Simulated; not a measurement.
**Band table of AgPt**

```xyz
2
Lattice="1.3946 0.8052 4.7672 -1.3946 0.8052 4.7672 0.0000 -1.6104 4.7672" Properties=species:S:1:pos:R:3 pbc="T T T"
Ag    0.0000    0.0000    0.0000
Pt    0.0000    0.0000    7.1508
```

The base volume is that of a database entry, with shape and atoms relaxed on PAW files at held volume, so it needn't be at zero pressure; the structure needn't be the stable phase, at rest or compressed.

Level of theory: DFT with PBEsol, scalar-relativistic, in the program; a Γ-centred 15×15×15 k mesh, Fermi–Dirac smearing of 0.05 eV, no spin polarisation. LAPW: all electrons, basis error target 1 meV/atom.

Spin–orbit coupling is left out, which matters for the heavy atoms.

Path points, in fractions of the reciprocal vectors: Γ (0.000, 0.000, 0.000), T (0.500, 0.500, 0.500), H2 (0.814, 0.186, 0.500), H0 (0.500, -0.186, 0.186), L (0.500, 0.000, 0.000), S0 (0.343, -0.343, 0.000), S2 (0.657, 0.000, 0.343), F (0.500, 0.000, 0.500). The distance column jumps between branches of the path. Levels in eV from the Fermi level; bands 21 to 35, counted from the lowest band of the run. The gap is zero, the pressure -5.14 GPa.

```
# k(1/Å) point b21 b22 b23 b24 b25 b26 b27 b28 b29 b30 b31 b32 b33 b34 b35
0.000 Γ -8.81 -6.49 -4.50 -4.50 -4.18 -3.71 -3.71 -2.53 -2.53 -0.53 -0.52 -0.52 4.40 15.08 15.62
0.094 - -8.77 -6.48 -4.50 -4.50 -4.19 -3.69 -3.69 -2.54 -2.54 -0.76 -0.54 -0.54 4.70 15.11 15.65
0.188 - -8.66 -6.48 -4.49 -4.49 -4.23 -3.65 -3.65 -2.58 -2.58 -1.31 -0.58 -0.58 5.47 15.19 15.70
0.282 - -8.48 -6.47 -4.47 -4.47 -4.28 -3.58 -3.58 -2.65 -2.65 -1.97 -0.64 -0.64 6.50 15.27 15.67
0.377 - -8.25 -6.48 -4.45 -4.45 -4.35 -3.48 -3.48 -2.73 -2.73 -2.61 -0.71 -0.71 7.67 14.96 15.64
0.471 - -8.00 -6.51 -4.44 -4.44 -4.41 -3.37 -3.37 -3.14 -2.83 -2.83 -0.78 -0.78 8.91 14.04 15.78
0.565 - -7.78 -6.56 -4.47 -4.42 -4.42 -3.48 -3.26 -3.26 -2.94 -2.94 -0.82 -0.82 10.14 12.94 15.91
0.659 T -7.69 -6.59 -4.49 -4.42 -4.42 -3.60 -3.19 -3.19 -3.00 -3.00 -0.84 -0.84 10.98 12.14 15.96
0.861 - -7.48 -6.42 -4.57 -4.53 -4.31 -3.91 -3.24 -3.08 -2.86 -2.80 -0.84 -0.79 11.18 12.21 16.18
1.064 - -6.93 -5.98 -4.80 -4.78 -4.21 -3.98 -3.44 -3.22 -2.38 -2.29 -0.86 -0.65 11.72 12.35 15.80
1.266 - -6.26 -5.43 -5.07 -5.05 -4.31 -3.78 -3.35 -3.28 -1.92 -1.50 -0.83 -0.40 12.09 12.49 13.69
1.468 - -5.91 -5.32 -5.18 -4.97 -4.01 -4.00 -3.35 -2.52 -1.82 -0.70 -0.19 0.11 10.36 11.25 13.39
1.670 - -5.85 -5.43 -5.20 -4.80 -4.07 -3.41 -3.31 -1.98 -1.94 -0.54 1.18 1.52 8.10 9.06 13.23
1.873 - -5.74 -5.40 -5.12 -4.79 -4.12 -3.14 -3.01 -2.21 -1.80 -0.58 2.91 3.55 6.09 7.25 11.54
2.075 H2 -5.51 -5.24 -4.94 -4.80 -4.34 -3.17 -2.81 -2.45 -1.83 -0.82 4.60 4.73 5.85 6.16 10.05
2.539 H0 -5.51 -5.24 -4.94 -4.80 -4.34 -3.17 -2.81 -2.45 -1.83 -0.82 4.60 4.73 5.85 6.16 10.05
2.658 - -5.30 -5.15 -4.80 -4.77 -4.59 -3.49 -2.66 -2.54 -1.81 -1.00 4.12 4.75 6.81 7.13 9.34
2.778 - -5.14 -5.06 -4.90 -4.66 -4.64 -3.92 -2.85 -2.23 -1.69 -1.19 3.80 4.25 7.92 8.09 9.12
2.897 - -5.27 -5.13 -4.83 -4.66 -4.46 -4.23 -2.97 -1.96 -1.42 -1.41 3.56 3.71 7.90 8.09 10.13
3.017 - -5.57 -5.20 -5.07 -4.59 -4.28 -4.14 -3.00 -1.79 -1.68 -0.96 3.14 3.38 7.56 7.57 11.45
3.136 - -5.81 -5.43 -5.24 -4.48 -4.14 -3.91 -2.96 -1.96 -1.66 -0.40 2.55 3.22 7.10 7.32 11.86
3.256 - -5.97 -5.67 -5.27 -4.44 -4.04 -3.68 -2.88 -2.23 -1.58 0.16 1.98 3.11 6.80 7.18 11.69
3.375 L -6.03 -5.75 -5.28 -4.43 -4.01 -3.58 -2.83 -2.36 -1.54 0.47 1.66 3.07 6.69 7.14 11.63
3.564 - -6.00 -5.74 -5.24 -4.38 -4.07 -3.58 -2.98 -2.51 -1.47 0.25 0.28 4.60 5.41 8.88 10.42
3.752 - -6.04 -5.71 -5.12 -4.35 -4.11 -3.57 -3.31 -2.87 -1.30 -1.22 -0.31 4.03 7.00 8.66 11.45
3.941 - -6.55 -5.60 -4.88 -4.42 -4.18 -3.57 -3.31 -3.27 -2.28 -1.11 -1.01 3.35 6.42 10.27 13.67
4.129 - -7.36 -5.64 -4.75 -4.53 -3.91 -3.80 -3.53 -3.08 -2.67 -1.70 -0.88 2.72 5.23 12.85 15.69
4.317 - -8.12 -6.01 -4.70 -4.17 -4.16 -3.92 -3.59 -2.97 -2.20 -2.19 -0.70 1.78 4.62 15.03 16.24
4.506 - -8.63 -6.36 -4.56 -4.42 -4.11 -3.82 -3.67 -2.66 -2.45 -1.48 -0.57 0.61 4.43 15.30 15.77
4.694 Γ -8.81 -6.49 -4.50 -4.50 -4.18 -3.71 -3.71 -2.53 -2.53 -0.53 -0.52 -0.52 4.40 15.08 15.62
4.915 - -8.56 -6.31 -4.58 -4.38 -4.09 -3.87 -3.66 -2.71 -2.42 -1.62 -0.57 0.86 4.39 15.37 15.83
5.136 - -7.88 -5.84 -4.80 -4.27 -4.01 -3.83 -3.60 -3.18 -2.34 -1.98 -0.72 2.44 4.41 15.16 15.65
5.356 - -6.88 -5.29 -5.07 -4.71 -3.77 -3.70 -3.40 -3.36 -2.78 -1.12 -0.90 4.16 4.59 12.88 13.58
5.577 - -5.83 -5.30 -4.99 -4.82 -4.03 -4.00 -3.03 -2.92 -2.65 -1.20 0.18 5.23 5.92 10.14 11.65
5.798 - -5.40 -5.10 -5.03 -4.58 -4.29 -4.09 -3.05 -2.49 -2.20 -1.17 1.50 6.66 7.23 7.75 10.23
6.018 - -5.28 -5.10 -4.84 -4.66 -4.48 -3.83 -2.84 -2.43 -1.92 -1.03 2.95 6.15 6.48 8.52 9.53
6.239 S0 -5.48 -5.05 -4.97 -4.86 -4.42 -3.24 -2.78 -2.40 -1.88 -0.89 4.43 4.77 5.85 7.31 8.59
6.684 S2 -5.48 -5.05 -4.97 -4.86 -4.42 -3.24 -2.78 -2.40 -1.88 -0.89 4.43 4.77 5.85 7.31 8.59
6.786 - -5.67 -5.30 -5.11 -4.79 -4.14 -3.09 -2.87 -2.15 -1.87 -0.79 3.96 4.78 6.33 6.33 8.61
6.887 - -5.86 -5.56 -5.37 -4.60 -3.82 -3.42 -2.43 -1.86 -1.85 -0.69 3.18 4.95 5.38 7.03 8.80
6.988 - -6.04 -5.81 -5.61 -4.42 -3.72 -3.47 -1.96 -1.82 -1.56 -0.61 2.43 4.47 5.05 7.61 9.28
7.089 - -6.22 -6.04 -5.81 -4.26 -3.95 -3.10 -1.79 -1.48 -1.23 -0.54 1.74 3.62 5.14 7.93 10.04
7.190 - -6.38 -6.21 -5.94 -4.13 -4.12 -2.75 -1.77 -1.13 -0.78 -0.49 1.13 2.84 5.21 8.09 10.88
7.291 - -6.49 -6.32 -6.01 -4.22 -4.05 -2.48 -1.76 -0.90 -0.46 -0.31 0.67 2.20 5.25 8.17 10.81
7.393 F -6.53 -6.36 -6.04 -4.25 -4.02 -2.37 -1.75 -0.79 -0.45 -0.10 0.48 1.92 5.26 8.19 10.71
```

The run behind this (2 atoms in its input) took 76 s of wall time on one thread of Intel Xeon Platinum 8581C (Emerald Rapids), with a peak memory of 1.3 GiB. The command was `dft run input.yaml --threads 1 --pin off --max-ram 2048MiB --backend cpu --events-out ev --progress --plain --runs-dir out`. The host was shared, and the program was a development build.
